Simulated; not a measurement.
## MgC$_{2}$S$_{2}$N$_{2}$: reading a single point

```
Mg C N S
1.0
     0.00000    3.78111    0.00000
     5.37055   -1.89055    0.00000
     1.61708    0.00000   -6.01902
Mg C N S
1 2 2 2
Direct
  0.00000 0.00000 0.00000
  0.75861 0.51722 0.77800
  0.24139 0.48278 0.22200
  0.85963 0.71926 0.82342
  0.14037 0.28074 0.17658
  0.61030 0.22060 0.73320
  0.38970 0.77940 0.26680
```

Level: PBE, no spin polarisation; 420 eV; 7×7×4 Γ-centred mesh; fermi-dirac occupations (width 0.1 eV); the program, fixed geometry.

(1) Metal or insulator? Give the gap.

(2) Which orbitals make up the band edges?

(3) Where is the largest force?

(4) Is the cell too large or too small?

(5) Is it stable against the elements?

Origin: a known structure type with other elements, at an estimated volume, so it need not be a known compound. Caveats: atoms or cell far from equilibrium.

Answers

(1) The gap is 3.68 eV, indirect (the least direct gap found is 4.09 eV).

(2) Within 0.7 eV of the edges, the states project mainly on S p (74 %) and N p (24 %) below the gap and on C p (40 %) and N p (27 %) above it.

(3) The largest is on N4 (and as large on other atoms): 1.89 eV/Å, components (-1.81, 0.00, 0.54). It makes 3° with the line to a nearest neighbour, C2 at 1.19 Å, pointing towards it.

(4) The pressure is -1.0 GPa (compression positive), so with the atoms held at these fractions the cell would first shrink; the forces are large, so a full relaxation may end otherwise. The principal stresses -9.7, 3.2, 3.5 GPa differ, so its shape would change too.

(5) -0.18 eV an atom against the elements' usual phases (free molecules for gases, crystals otherwise, with no correction for O₂ or N₂), so it is bound against them; other compounds may still compete. Relaxing would lower it.

Timing: the run behind this (7 atoms in its input) took 71 s on one thread (processor not recorded). The program was a development build.
